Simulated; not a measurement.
All numbers below come from DFT PBE, scalar-relativistic, plane waves, PAW. All cells share a 420 eV cutoff and Γ-centred k meshes spaced at most about 0.3 Å⁻¹ (about 0.25 or finer for metals, 2π included). Spin is collinear in cells that carry moments; the others ran without spin or lost their moments.

Each guess is relaxed in cell and atoms at zero pressure, on a coarse mesh first where it starts far from rest and then on a converged one. The steps can't lower the symmetry of the start, but it can rise. Energies are static (0 K, no zero-point motion).

Two unrelaxed guesses for Ga₅N:

A.

```
CELL_PARAMETERS angstrom
3.21694 0.00000 0.00000
-1.60847 2.78595 0.00000
0.00000 0.00000 15.32868
ATOMIC_POSITIONS crystal
Ga 0.00000 0.00000 0.83634
Ga 0.66667 0.33333 0.66780
Ga 0.00000 0.00000 0.50000
Ga 0.66667 0.33333 0.33220
Ga 0.00000 0.00000 0.16366
N 0.66667 0.33333 0.00000
```

B.

```
CELL_PARAMETERS angstrom
5.15859 0.00000 0.00000
-2.57929 4.46747 0.00000
0.00000 0.00000 4.30849
ATOMIC_POSITIONS crystal
Ga 0.33333 0.66667 0.00000
Ga 0.66667 0.33333 0.00000
Ga 0.50000 0.00000 0.50000
Ga 0.50000 0.50000 0.50000
Ga 0.00000 0.50000 0.50000
N 0.00000 0.00000 0.00000
```

Question: Which guess leads to the lower structure, and by how much?

Answer: A ends lower, by 0.71 eV/atom. A: P-6m2 at 22.9 Å³/atom → P-6m2 at 16.5 Å³/atom; B: P6/mmm at 16.5 Å³/atom → P6/mmm at 19.6 Å³/atom. Counting Ga atoms around N (those within 1.25 times the shortest such distance or 1.15 times the sum of covalent radii, 1.27 where that leaves under three; a plus sign parts nearer from farther groups; the shortest distance is added where it exceeds 1.18 times the sum of covalent radii), the end of A has N 6 and the end of B has N 6+12 from 2.9 Å. End of A. Conventional cell: a = 3.050 Å, c = 12.262 Å. Around Ga on a site of symmetry 3m lie 3 N at 2.19 Å, 1 Ga at 2.61 Å and 9 Ga at 2.96–3.05 Å; Ga on a second site of symmetry 3m is surrounded by 12 Ga at 2.96–3.05 Å; around N lie 6 Ga at 2.19 Å; 1 more site not described. End of B. Conventional cell: a = 5.080 Å, c = 5.268 Å. Ga on a site of symmetry -6m2 is surrounded by 9 Ga at 2.93–3.01 Å and 3 N at 2.93 Å; around Ga on a site of symmetry mmm lie 4 Ga at 2.54 Å and 4 Ga at 3.01 Å; N has 6 Ga at 2.93 Å (long against the sum of covalent radii).

Ends held by symmetry can be saddle points. Even the lowest of the cells shown lies +0.17 eV/atom against the elements. The magnetic state reached may not be the lowest. Some types were kept out of the candidates beforehand, so the set may lack a known form.
